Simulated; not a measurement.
# What DFT gives for YSeF

```yaml
crystal:
  lattice:
    - [4.17959, 0.00000, 0.00000]
    - [-2.08980, 3.61964, 0.00000]
    - [0.00000, 0.00000, 17.19789]
  atoms:
    - { symbol: Y, position: [0.33330, 0.66670, 0.25000] }
    - { symbol: Y, position: [0.66660, 0.33330, 0.75000] }
    - { symbol: F, position: [0.33330, 0.66670, 0.75000] }
    - { symbol: F, position: [0.66660, 0.33330, 0.25000] }
    - { symbol: Se, position: [0.33330, 0.66670, 0.08523] }
    - { symbol: Se, position: [0.66660, 0.33330, 0.58523] }
    - { symbol: Se, position: [0.33330, 0.66670, 0.41477] }
    - { symbol: Se, position: [0.66670, 0.33340, 0.91477] }
    - { symbol: F, position: [0.00000, 0.00000, 0.25000] }
    - { symbol: F, position: [0.00000, 0.00000, 0.75000] }
    - { symbol: Y, position: [0.00000, 0.00000, 0.00000] }
    - { symbol: Y, position: [0.00000, 0.00000, 0.50000] }
```

Single point with r2SCAN, no spin polarisation. Cutoff 500 eV, PAW datasets, 7×7×2 Γ-centred k mesh, methfessel-paxton filling (width 0.1433 eV).

Where is the largest force?

The largest is on Se5 (and as large on other atoms): 0.36 eV/Å, components (0.00, 0.00, 0.36). It makes 121° with the line to a nearest neighbour, Y11 at 2.82 Å.

Describe some of the short contacts.

Y–F at 2.41 Å: least valence density 0.26 e/Å³ and ELF 0.08 there. F–F at 2.41 Å: least valence density 0.16 e/Å³ and ELF 0.04 there, a closed-shell (ionic or weak) contact. Se–Y at 2.82 Å: least valence density 0.28 e/Å³ and ELF 0.26 there. Both are smooth PAW fields, read partly inside the augmentation spheres.

Is the cell too large or too small?

The pressure is -0.9 GPa (compression positive), so with the atoms held at these fractions the cell would first shrink. The principal stresses -2.9, -2.9, 3.0 GPa differ, so its shape would change too.

Which orbitals make up the band edges?

Within 0.7 eV of the edges, the states project mainly on Se p (91 %) below the gap and on Y d (85 %) above it.

Metal or insulator? Give the gap.

The gap is 2.59 eV, indirect (the least direct gap found is 3.38 eV). A semilocal functional usually gives too small a gap.

Origin: a known structure type with other elements, at an estimated volume, so it need not be a known compound.

Time and hardware: the run behind this (12 atoms in its input) needed 46 s (wall time) on one thread (processor not recorded). The program was a development build.
